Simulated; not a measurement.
Theory: DFT PBE, scalar-relativistic, plane waves, PAW, and for the lanthanide a 4f-in-core norm-conserving potential. Settings: cutoff 660 eV, Γ-centred meshes spaced at most about 0.3 Å⁻¹, and about 0.25 Å⁻¹ or finer for metals (2π included), Gaussian smearing. No spin polarisation.

These are static total energies at zero pressure.

Question: Which of these relaxed structures of LiPr₃N₂ is the lowest in energy?
A.

Space group I4/mmm (No. 139). a = 4.919 Å, b = 4.919 Å, c = 12.032 Å, α = 90.00°, β = 90.00°, γ = 90.00°
| atom | site | symmetry | x | y | z |
| --- | --- | --- | --- | --- | --- |
| Li | 2a | 4/mmm | 0.0000 | 0.0000 | 0.0000 |
| Pr | 4d | -4m2 | 0.0000 | 0.5000 | 0.2500 |
| Pr | 2b | 4/mmm | 0.5000 | 0.5000 | 0.0000 |
| N | 4e | 4mm | 0.5000 | 0.5000 | 0.1983 |

B.

Space group Amm2 (No. 38). a = 3.619 Å, b = 8.794 Å, c = 7.783 Å, α = 90.00°, β = 90.00°, γ = 90.00°
| atom | site | symmetry | x | y | z |
| --- | --- | --- | --- | --- | --- |
| Li | 2b | mm2 | 0.5000 | 0.0000 | 0.2005 |
| Pr | 2b | mm2 | 0.5000 | 0.0000 | 0.8204 |
| Pr | 4d | m.. | 0.0000 | 0.1992 | 0.4849 |
| N | 2b | mm2 | 0.5000 | 0.0000 | 0.4822 |
| N | 2a | mm2 | 0.0000 | 0.0000 | 0.0264 |

Answer: A. The other, B, lies 31 meV/atom higher. Counting N atoms around Li and Pr (those within 1.25 times the shortest such distance or 1.15 times the sum of covalent radii, 1.27 where that leaves under three; a plus sign parts nearer from farther groups; the shortest distance is added where it exceeds 1.18 times the sum of covalent radii; a slash parts the counts of unlike sites): A has Li 2+8 from 3.6 Å, Pr 2/4; B has Li 3, Pr 3. Both come from invented guesses. The lowest form computed isn't among them: it has space group P-3m1 (No. 164), 23.5 Å³/atom and lies 113 meV/atom below the best shown.

Cells relaxed within their symmetry can be saddle points. Some candidate types were left out of the draw beforehand, so a known form may be missing.

The lanthanide is trivalent by construction, without f bands, f moments or other valences.
